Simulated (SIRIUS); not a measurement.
Runs of SIRIUS 7.12.0 on CuO. Symmetry: F-43m, No. 216, cubic system. Conventional cell: a = 4.655 Å, b = 4.655 Å, c = 4.655 Å, α = 90.00°, β = 90.00°, γ = 90.00°. Cu (site symmetry -43m) is surrounded by 4 O at 2.02 Å. Around O (site symmetry -43m) lie 4 Cu at 2.02 Å. Measurements of this composition are mostly on another form, of space group No. 15.

| level | U | form of the Hubbard term | hubbard projectors | start of the occupations | gap on the mesh (eV) | pressure (GPa) |
| --- | --- | --- | --- | --- | --- | --- |
| PBE+U | Cu d U = 8 eV | simplified (Dudarev) | orthogonalised atomic orbitals | the program's own | none | (b) |
| PBE | - | - | - | - | none | -9.8 |
| PBE+U | Cu d U = 2 eV | simplified (Dudarev) | orthogonalised atomic orbitals | the program's own | none | -8.8 |
| PBE+U | Cu d U = 6 eV | simplified (Dudarev) | orthogonalised atomic orbitals | the program's own | none | -6.2 |
| PBE+U | Cu d U = 4 eV | simplified (Dudarev) | orthogonalised atomic orbitals | the program's own | none | (a) |

Alike in all rows: task single point; potentials or basis PseudoDojo 0.4.1 PBE standard (scalar relativistic); no spin polarisation; cell as given; k mesh 10 × 10 × 10; cutoff (eV) 1254; smearing fermi-dirac 0.05 eV.

Problem. Fill in the values left out.

Solution. (a) -7.6; (b) -4.5.

Caveats: an odd number of electrons without spin polarisation forces a metal; a magnetic or distorted state may lie lower; the run has no spin polarisation; U without spin polarisation on a metal has little footing (some runs); semilocal functionals often make such compounds metallic where correlation or magnetic order opens a gap, which also shifts bond lengths (some runs).

A gap of «none» marks a metal or a gap under the smearing width.

Wall time of the runs with 2 atoms in the input: PBE single point, 49 s; PBE+U single point (4 runs), 58 to 65 s each. They ran on one thread of AMD EPYC 7R32 (Zen 2). Each time covers all that its run computed. The hosts were shared with other jobs, which can slow a run.
